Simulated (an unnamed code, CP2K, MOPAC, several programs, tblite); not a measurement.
Energy against volume for BeSnSb2, ordered on the wurtzite lattice (P3m1) with 4 atoms a cell, at fixed shape and fractional coordinates, computed by several methods (PBE and r2SCAN, where shown, with plane waves in the unnamed code); the cell shown is that of r2SCAN. With free coordinates or axes held, a curve is too stiff, and on another method's shape its minimum isn't the method's own volume. Space group P3m1 (No. 156), trigonal; conventional cell a = 4.276 Å, c = 7.163 Å, 28.36 Å³ an atom. Be has 4 Sb at 2.51–2.57 Å; Sn has 4 Sb at 2.80–2.82 Å; Sb has 1 Be at 2.57 Å and 3 Sn at 2.82 Å; Sb has 3 Be at 2.51 Å and 1 Sn at 2.80 Å. No spin polarisation. The prototype was imposed, so other structures may be more stable. Energies count from each curve's lowest point; fits are third-order Birch-Murnaghan.

```yaml
crystal:
  lattice:
    - [4.27623, 0.00000, 0.00000]
    - [-2.13812, 3.70333, 0.00000]
    - [0.00000, 0.00000, 7.16301]
  atoms:
    - { symbol: Be, position: [0.33333, 0.66667, 0.97590] }
    - { symbol: Sn, position: [0.66667, 0.33333, 0.52474] }
    - { symbol: Sb, position: [0.33333, 0.66667, 0.33418] }
    - { symbol: Sb, position: [0.66667, 0.33333, 0.91518] }
```

Problem. GFN1-xTB (tblite), on the shape of the cell shown, as a cluster of 72 atoms at the zone centre, gives
```
V (Å³/atom)  E (meV/atom)
     24.956         30.01
     26.657          0.00
     28.359         17.98
     30.060         69.70
     31.762        145.67
```
What equilibrium volume and bulk modulus follow?

Solution. V₀ = 26.78 Å³ an atom and B₀ = 68 GPa.

PM7 (MOPAC), on the shape of the cell shown, as a cluster of 72 atoms at the zone centre:
```tsv
V (Å³/atom)	E (meV/atom)
24.956	46.22
26.657	0.00
28.359	25.21
30.060	99.59
31.762	210.15
```
V₀ = 26.82 Å³ an atom and B₀ = 101 GPa.

light PBE (260 eV and a coarse mesh), on the shape of the cell shown:
```tsv
V (Å³/atom)	E (meV/atom)
26.090	57.25
27.224	22.62
28.359	0.00
29.493	1.40
30.628	4.65
31.762	25.64
```
The points scatter about the fit by more than 0.3 meV an atom, since at so low a cutoff the number of plane waves jumps with the volume, so no fit is quoted.

PBE/DZVP (CP2K), on the shape of the cell shown:

| V (Å³/atom) | E (meV/atom) |
| --- | --- |
| 24.956 | 119.66 |
| 26.657 | 30.81 |
| 28.359 | 0.00 |
| 30.060 | 8.41 |
| 31.762 | 28.87 |

The points scatter about the fit by more than 0.3 meV an atom, so no fit is quoted.

PBE, on the shape of its own relaxed cell:
```
V (Å³/atom)  E (meV/atom)
     27.108         17.29
     27.974          4.05
     28.839          0.00
     29.704          3.75
     30.569         14.14
```
V₀ = 28.83 Å³ an atom and B₀ = 48 GPa.

Wall time of the runs, where recorded: PBE single point in the unnamed code (11 runs, 4 atoms), 1.3 to 4.4 s each on 2 threads. They ran on Arm Neoverse V1. Each time covers all that its run computed. The hosts were shared, so the times are rough. The unnamed code was a development build.
